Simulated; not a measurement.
A free-standing 1T monolayer of ZrSe2 was relaxed with 5 functionals in a plane-wave code, cell and atoms free, the symmetry of the start kept (meshes: PBE 6×6×1, r2SCAN 12×12×1, PBEsol 12×12×1, LDA 12×12×1, HSE06 6×6×1). The structure was generated, not taken from experiment, and needn't be the ground state; spin polarisation is off.

The PBE result:
```xyz
3
Lattice="3.8071 0.0000 0.0000 -1.9035 3.2970 0.0000 0.0000 0.0000 30.8140" Properties=species:S:1:pos:R:3 pbc="T T F"
Zr    0.0000    0.0000    9.0000
Se    0.0000    2.1980   10.5770
Se    1.9035    1.0990    7.4230
```
The sheet repeats along a and b alone.

The sheet's in-plane cell has a = 3.807 Å, b = 3.807 Å (γ = 120.0°), and its outermost atoms lie 3.15 Å apart along the normal. Around Zr lie 6 Se at 2.71 Å; around Se lie 3 Zr at 2.71 Å.

Q: How does the cell change with r2SCAN?

A: a = 3.811 Å; the area differs by +0.2 % from PBE's. Zr has 6 Se at 2.70 Å; Se has 3 Zr at 2.70 Å.

Q: How does the cell change with HSE06?

A: a = 3.797 Å; the area differs by -0.5 % from PBE's. Around Zr lie 6 Se at 2.69 Å; around Se lie 3 Zr at 2.69 Å.

Q: Held at the r2SCAN cell, what mean stress do LDA and PBE find, and does its sign point to their own minimum?

A: Not in every case. LDA -2.96 N/m, and its relaxed area is -5.3 % from r2SCAN's; PBE +0.11 N/m, and its relaxed area is -0.2 % from r2SCAN's. Compression counts positive, so a positive stress asks for a larger cell. For PBE the signs differ: the stress is read with the atoms held, and they move too when that functional relaxes the cell.

Time and hardware: 7 timed runs behind this (inputs of 3 atoms) took 4.7 s to 2.3 min of wall time each (median 27 s), on 2 threads of AMD EPYC 7R13 (Zen 3), plus one NVIDIA H100 GPU for 5 of the runs. For example: LDA single point, 4.7 s on 2 threads; HSE06 relaxation, 2.3 min on one NVIDIA H100 GPU, with 2 threads. The times give a sense of scale, and aren't a controlled comparison. The hosts were shared with other jobs. The program was a development build.
